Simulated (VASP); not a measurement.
**From VASP inputs to the unnamed code: Li2S (distorted antifluorite)**

INCAR

```
ISMEAR = -1
LWAVE = .FALSE.
LASPH = .TRUE.
NBANDS = 13
GGA = PS
PREC = Accurate
LREAL = .FALSE.
NSW = 0
EDIFF = 1E-7
NELM = 120
LCHARG = .TRUE.
LELF = .TRUE.
ENCUT = 520
SIGMA = 0.02
IBRION = -1
ISIF = 2
```

KPOINTS

```
KPOINTS created by Atomic Simulation Environment
0
Gamma
6 6 6
0 0 0
```

POSCAR

```
S  Li
 1.0000000000000000
    -0.0668000000000000    2.7282999999999999    2.7126000000000001
     2.6877000000000000   -0.0783000000000000    2.7241000000000000
     2.8096000000000001    2.8616999999999999   -0.2002000000000000
 S   Li
   1   2
Cartesian
  2.9545303700000001  5.3728913599999997  2.5324521100000004
  1.3067992200000000  1.3211428199999999  1.3022490600000001
  4.1939570399999999  4.5237385300000001  3.8113214200000001
```

VASP ran with the recommended PBE PAW datasets (12 valence electrons in the cell).

Question: Translate these files to an unnamed-code input.

Answer: 

```yaml
crystal:
  lattice:
    - [-0.0668, 2.7283, 2.7126]
    - [2.6877, -0.0783, 2.7241]
    - [2.8096, 2.8617, -0.2002]
  atoms:
    - { symbol: S, position: [0.9263, 0.0805, 0.9966] }
    - { symbol: Li, position: [0.2472, 0.249, 0.2328] }
    - { symbol: Li, position: [0.7801, 0.6852, 0.8558] }
kpoints:
  mp_grid: { grid: [6, 6, 6] }
hamiltonian:
  xc: pbesol
scf:
  occupations: { method: fermi_dirac, width: 0.02 }
  n_extra_bands: 4
output:
  forces: true
  stress: true
  eigenvalues: true
```

Other inputs would serve too.

|  | VASP | unnamed code |
| --- | --- | --- |
| gap between bands v and c on the k mesh | 3.01 eV | 3.01 eV |
| least direct gap on the k mesh | 3.87 eV | 3.86 eV |
| pressure | 8.9 GPa | 8.8 GPa |
| largest force | 2.74 eV/Å | 2.68 eV/Å |

Each program uses its own PAW datasets. VASP's cell holds 12 valence electrons and the unnamed code's 12. The unnamed code's stress includes a Pulay correction; VASP's doesn't.

Timing: the PBEsol single point behind this (3 atoms in its input) took 69 s of wall time on one MPI rank of Intel Xeon Platinum 8488C. Command: `mpirun -np 1 vasp_std`. The host was shared with other jobs.
